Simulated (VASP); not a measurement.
# Pd (an interface model) in VASP: single point with PBE

Aim: the single point of Pd (an interface model) with PBE.

All numbers are computed with VASP 6.6.1; they aren't measurements. Logs are shortened: lines on timing, memory, paths and dates and some standing lists are left out, and cuts for length are marked.

## (1) The crystal as given

The cell holds a interface, 11 atoms: a = 2.785 Å, b = 2.785 Å, c = 25.013 Å, α = 90.00°, β = 90.00°, γ = 120.00°.

The cell was built by a generator and needn't be a form met in nature.

## (2) Single point, PBE

Contents of INCAR:

```
SYSTEM = Pd
PREC     = Accurate       ! precision mode
ENCUT    = 520            ! plane-wave cutoff, eV
EDIFF    = 1E-6           ! SCF threshold, eV
ISMEAR   = 1              ! smearing method
SIGMA    = 0.1            ! smearing width, eV
LREAL    = .False.        ! projectors in reciprocal space
LASPH    = .True.         ! aspherical terms in the spheres
NELM     = 80             ! most SCF steps
ALGO     = Normal         ! electronic algorithm
ISIF     = 2              ! what is computed and relaxed
LWAVE    = .False.        ! write WAVECAR
LCHARG   = .False.        ! write CHGCAR
GGA      = PE             ! functional
NBANDS   = 66             ! bands
KPAR     = 4
```

Contents of KPOINTS:

```
regular mesh
0
Gamma
  19 19 4
  0 0 0
```

Contents of POSCAR:

```
Pd
1.0
    2.7849541900      0.0000000000      0.0000000000
   -1.3924771500      2.4118411400      0.0000000000
    0.0000000000      0.0000000000     25.0129619200
Pd
11
Direct
    0.0000000000      0.0000000000      0.0000000000
    0.3333330000      0.6666670000      0.0909090900
    0.6666670000      0.3333330000      0.1818181700
    0.0000000000      0.0000000000      0.2727272600
    0.3333330000      0.6666670000      0.3636363500
    0.6666670000      0.3333330000      0.4545454400
    0.0000000000      0.0000000000      0.5454545200
    0.3333330000      0.6666670000      0.6363636100
    0.6666670000      0.3333330000      0.7272727000
    0.0000000000      0.0000000000      0.8181817800
    0.3333330000      0.6666670000      0.9090908700
```

Potentials or basis: VASP PAW PBE potentials, release 64 (Pd).

Launch:

```sh
$ cat potpaw_PBE.64/Pd/POTCAR > POTCAR
$ mpirun -np 4 vasp_std > vasp.out
```

OUTCAR:

```text
SYSTEM = Pd
   PREC = Accurate
   ENCUT = 520
   EDIFF = 1E-6
   ISMEAR = 1
   LREAL = .False.
   LASPH = .True.
   NELM = 80
   ISIF = 2
   GGA = PE

 ion  position               nearest neighbor table
   1  0.000  0.000  0.000-   2 2.78  11 2.78   2 2.78   2 2.78  11 2.78  11 2.78
   2  0.333  0.667  0.091-   3 2.78   3 2.78   1 2.78   1 2.78   1 2.78   3 2.78
   3  0.667  0.333  0.182-   2 2.78   2 2.78   4 2.78   4 2.78   4 2.78   2 2.78
   4  0.000  0.000  0.273-   5 2.78   3 2.78   5 2.78   3 2.78   5 2.78   3 2.78
   5  0.333  0.667  0.364-   6 2.78   4 2.78   6 2.78   4 2.78   4 2.78   6 2.78
   6  0.667  0.333  0.455-   7 2.78   5 2.78   5 2.78   7 2.78   7 2.78   5 2.78
   7  0.000  0.000  0.545-   6 2.78   8 2.78   6 2.78   6 2.78   8 2.78   8 2.78
   8  0.333  0.667  0.636-   9 2.78   7 2.78   9 2.78   7 2.78   7 2.78   9 2.78
   9  0.667  0.333  0.727-  10 2.78   8 2.78   8 2.78  10 2.78  10 2.78   8 2.78
  10  0.000  0.000  0.818-   9 2.78  11 2.78   9 2.78   9 2.78  11 2.78  11 2.78
  11  0.333  0.667  0.909-  10 2.78   1 2.78  10 2.78  10 2.78   1 2.78   1 2.78

  LATTYP: Found a hexagonal cell.
 ALAT       =     2.7849541900
 C/A-ratio  =     8.9814626071

  Lattice vectors:

 A1 = (   2.7849541900,   0.0000000000,   0.0000000000)
 A2 = (  -1.3924771500,   2.4118411400,   0.0000000000)
 A3 = (   0.0000000000,   0.0000000000,  25.0129619200)

Analysis of symmetry for initial positions (statically):
=====================================================================
 Subroutine PRICEL returns:
 Original cell was already a primitive cell.

 Routine SETGRP: Setting up the symmetry group for a
 hexagonal supercell.

 Subroutine GETGRP returns: Found 12 space group operations
 (whereof  6 operations were pure point group operations)
 out of a pool of 24 trial point group operations.

The static configuration has the point symmetry C_3v.
 The point group associated with its full space group is D_3d.

Analysis of symmetry for dynamics (positions and initial velocities):
=====================================================================
 Subroutine PRICEL returns:
 Original cell was already a primitive cell.

 Routine SETGRP: Setting up the symmetry group for a
 hexagonal supercell.

 Subroutine GETGRP returns: Found 12 space group operations
 (whereof  6 operations were pure point group operations)
 out of a pool of 24 trial point group operations.

The dynamic configuration has the point symmetry C_3v.
 The point group associated with its full space group is D_3d.

 Subroutine INISYM returns: Found 12 space group operations
 (whereof  6 operations are pure point group operations),
 and found     1 'primitive' translations

----------------------------------------------------------------------------------------

                                     Primitive cell

  volume of cell :     168.0087

  direct lattice vectors                    reciprocal lattice vectors
     2.784954190  0.000000000  0.000000000     0.359072334  0.207310511  0.000000000
    -1.392477150  2.411841140  0.000000000     0.000000000  0.414621006  0.000000000
     0.000000000  0.000000000 25.012961920     0.000000000  0.000000000  0.039979272

  length of vectors
     2.784954190  2.784954272 25.012961920     0.414621018  0.414621006  0.039979272

  position of ions in fractional coordinates (direct lattice)
     0.000000000  0.000000000  0.000000000
     0.333333000  0.666667000  0.090909090
     0.666667000  0.333333000  0.181818170
     0.000000000  0.000000000  0.272727260
     0.333333000  0.666667000  0.363636350
     0.666667000  0.333333000  0.454545440
     0.000000000  0.000000000  0.545454520
     0.333333000  0.666667000  0.636363610
     0.666667000  0.333333000  0.727272700
     0.000000000  0.000000000  0.818181780
     0.333333000  0.666667000  0.909090870

  ion indices of the primitive-cell ions
   primitive index   ion index
                 1           1
                 2           2
                 3           3
                 4           4
                 5           5
                 6           6
                 7           7
                 8           8
                 9           9
                10          10
                11          11

----------------------------------------------------------------------------------------

 KPOINTS: regular mesh

Automatic generation of k-mesh.
 Grid dimensions read from file:
 generate k-points for:   19   19    4

 Generating k-lattice:

  Cartesian coordinates                     Fractional coordinates (reciprocal lattice)
     0.018898544  0.010911080  0.000000000     0.052631579  0.000000000  0.000000000
     0.000000000  0.021822158  0.000000000     0.000000000  0.052631579  0.000000000
     0.000000000  0.000000000  0.009994818     0.000000000  0.000000000  0.250000000

  Length of vectors
     0.021822159  0.021822158  0.009994818

  Shift w.r.t. Gamma in fractional coordinates (k-lattice)
     0.000000000  0.000000000  0.000000000

 Subroutine IBZKPT returns following result:
 ===========================================

 Found    150 irreducible k-points:

 Following reciprocal coordinates:
            Coordinates               Weight
  0.000000  0.000000  0.000000      1.000000
  0.052632 -0.000000  0.000000      6.000000
  0.105263 -0.000000  0.000000      6.000000
  0.157895 -0.000000  0.000000      6.000000
  0.210526 -0.000000  0.000000      6.000000
  0.263158  0.000000  0.000000      6.000000
[... 16 lines left out ...]
  0.263158  0.105263  0.000000     12.000000
  0.315789  0.105263  0.000000     12.000000
 [... further k-points ...]
   k-points           NKPTS =    150   k-points in BZ     NKDIM =    150   number of bands    NBANDS=     66
   number of dos      NEDOS =    301   number of ions     NIONS =     11
   total plane-waves  NPLWV = 110592
   dimension x,y,z NGX =    24 NGY =   24 NGZ =  192
   dimension x,y,z NGXF=    48 NGYF=   48 NGZF=  384
   ions per type =              11
   NGX,Y,Z   is equivalent  to a cutoff of  14.33, 14.33, 12.76 a.u.
   NGXF,Y,Z  is equivalent  to a cutoff of  28.65, 28.65, 25.52 a.u.
 SYSTEM =  Pd
   PREC   = accura    normal or accurate (medium, high low for compatibility)
   ISTART =      0    job   : 0-new  1-cont  2-samecut
   ICHARG =      2    charge: 1-file 2-atom 10-const
   ISPIN  =      1    spin polarized calculation?
   LNONCOLLINEAR =      F non collinear calculations
   LSORBIT =      F    spin-orbit coupling
   LASPH  =      T    aspherical Exc in radial PAW
   ENCUT  =  520.0 eV  38.22 Ry    6.18 a.u.   5.18  5.18 46.51*2*pi/ulx,y,z
   NELM   =     80;   NELMIN=  2; NELMDL= -5     # of ELM steps
   EDIFF  = 0.1E-05   stopping-criterion for ELM
   LREAL  =      F    real-space projection
   EDIFFG = 0.1E-04   stopping-criterion for IOM
   NSW    =      0    number of steps for IOM
   IBRION =     -1    ionic relax: 0-MD 1-quasi-New 2-CG
   NFREE  =      0    steps in history (QN), initial steepest desc. (CG)
   ISIF   =      2    stress and relaxation
   ISYM   =      2    0-nonsym 1-usesym 2-fastsym
   POTIM  = 0.5000    time-step for ionic-motion
   TEBEG  =    0.0;   TEEND  =   0.0 temperature during run
   PSTRESS=    0.0 pullay stress
   NELECT =     110.0000    total number of electrons
   NUPDOWN=      -1.0000    fix difference up-down
   EMIN   =  10.00;   EMAX   =-10.00  energy-range for DOS
   EFERMI =   0.00;   METHOD = LEGACY
   ISMEAR =     1;   SIGMA  =   0.10  broadening in eV -4-tet -1-fermi 0-gaus
   EFERMI_NEDOS =   21; number of points for ismear=-14 and -15
   IALGO  =     38    algorithm
   IMIX   =      4    mixing-type and parameters
     AMIX     =   0.40;   BMIX     =  1.00
     AMIX_MAG =   1.60;   BMIX_MAG =  1.00
  volume/ion in A,a.u.               =      15.27       103.07
  Fermi-wavevector in a.u.,A,eV,Ry     =   1.421549  2.686338 27.494666  2.020801
  Thomas-Fermi vector in A             =   2.542347
   LORBIT       =      0    0 simple, 1 ext, 2 COOP (PROOUT), +10 PAW based schemes
   GGA     = PE    functional components
   LHFCALC =     F    Hartree Fock is set to
   AEXX    =    0.0000 exact exchange contribution
   IVDW    =     0    specifies the selected vdW correction
   LEPSILON=     F    determine dielectric tensor
   LRPA    =     F    only Hartree local field effects (RPA)
 non-spin polarized calculation
 Methfessel and Paxton  Order N= 1 SIGMA  =   0.10
  energy-cutoff  :      520.00
  volume of cell :      168.01
 maximum number of plane-waves:      4566
 NGX is ok and might be reduce to    24
   NGX = 11   NGY = 11   NGZ = 93

 number of electron     110.0000020 magnetization

 Free energy of the ion-electron system (eV)
  ---------------------------------------------------
  ext. energy  EPLUGINS =         0.00000000
  ---------------------------------------------------
  free energy    TOTEN  =       -57.31183825 eV

  energy without entropy =      -57.30585826  energy(sigma->0) =      -57.30984492

 E-fermi :   9.2069     XC(G=0): -12.9671

 val. band max:        9.2045055640   @ k =   0.4737  -0.0000   0.2500
 cond. band min:       9.2069680874   @ k =   0.3158   0.0526   0.2500
 fundamental gap:      0.0024625234
 Fermi energy:         9.2069297705

 k-point     1 :       0.0000    0.0000    0.0000
  band No.  band energies     occupation
      1       2.3325      2.00000
      2       2.6184      2.00000
      3       2.6223      2.00000
      4       3.3796      2.00000
      5       3.3828      2.00000
      6       4.1187      2.00000
[... 58 lines left out ...]
     65       9.9472     -0.00000
     66       9.9517     -0.00000

 k-point     2 :       0.0526   -0.0000    0.0000
  band No.  band energies     occupation
      1       2.4197      2.00000
      2       2.7031      2.00000
      3       2.7070      2.00000
      4       3.4596      2.00000
      5       3.4628      2.00000
      6       4.1959      2.00000
[... 1576 lines left out ...]
     65      15.5279      0.00000
     66      16.1412      0.00000

 [... further k-points ...]

------------------------ aborting loop because EDIFF is reached ----------------------------------------

  FORCE on cell =-STRESS in cart. coord.  units (eV):
  Direction    XX          YY          ZZ          XY          YZ          ZX
  --------------------------------------------------------------------------------------
  -------------------------------------------------------------------------------------
  Total        0.1007088      0.1007088      0.7268738     -0.0000000      0.0000000      0.0000000
  in kB        0.9603864      0.9603864      6.9316672     -0.0000000      0.0000000      0.0000000
  external PRESSURE =       2.9508133 kB  Pullay stress =       0.0000000 kB

 VOLUME and BASIS-vectors are now :
 -----------------------------------------------------------------------------
  energy-cutoff  :      520.00
  volume of cell :      168.01
      direct lattice vectors                 reciprocal lattice vectors
     2.784954190  0.000000000  0.000000000     0.359072334  0.207310511  0.000000000
    -1.392477150  2.411841140  0.000000000     0.000000000  0.414621006  0.000000000
     0.000000000  0.000000000 25.012961920     0.000000000  0.000000000  0.039979272

 POSITION                                       TOTAL-FORCE (eV/Angst)
 -----------------------------------------------------------------------------------
      0.00000      0.00000      0.00000        -0.000000      0.000000      0.063997
     -0.00000      1.60789      2.27391         0.000000      0.000000      0.073898
      1.39248      0.80395      4.54781        -0.000000     -0.000000     -0.009320
      0.00000      0.00000      6.82172         0.000000     -0.000000     -0.007570
     -0.00000      1.60789      9.09562         0.000000     -0.000000     -0.000378
      1.39248      0.80395     11.36953        -0.000000     -0.000000     -0.000000
      0.00000      0.00000     13.64343        -0.000000     -0.000000      0.000378
     -0.00000      1.60789     15.91734        -0.000000      0.000000      0.007570
      1.39248      0.80395     18.19124         0.000000      0.000000      0.009320
      0.00000      0.00000     20.46515        -0.000000     -0.000000     -0.073898
     -0.00000      1.60789     22.73906         0.000000     -0.000000     -0.063997
 -----------------------------------------------------------------------------------
    total drift:                                0.000298     -0.000172      0.000178

  FREE ENERGIE OF THE ION-ELECTRON SYSTEM (eV)
  ---------------------------------------------------
  free  energy   TOTEN  =       -57.3118382489 eV

  energy  without entropy=      -57.3058582620  energy(sigma->0) =      -57.30984492
```

Run time: 9 min. Hardware: 4 MPI ranks of Intel Xeon Platinum 8559C (Emerald Rapids), shared host; peak memory 1.1 GiB.

What came out:

```
Free energy            : -57.3118 eV
Pressure               : 0.3 GPa
Largest force          : 0.074 eV/Å
Band gap on the k mesh : none (metal or under the smearing width)
```

Forces on the atoms (eV/Å):
```
Pd   0.000  0.000  0.064
Pd   0.000  0.000  0.074
Pd   0.000  0.000 -0.009
Pd   0.000  0.000 -0.008
Pd   0.000  0.000  0.000
Pd   0.000  0.000  0.000
Pd   0.000  0.000  0.000
Pd   0.000  0.000  0.008
Pd   0.000  0.000  0.009
Pd   0.000  0.000 -0.074
Pd   0.000  0.000 -0.064
```

Stress tensor (GPa, compression positive):
```
0.10 0.00 0.00
0.00 0.10 0.00
0.00 0.00 0.69
```
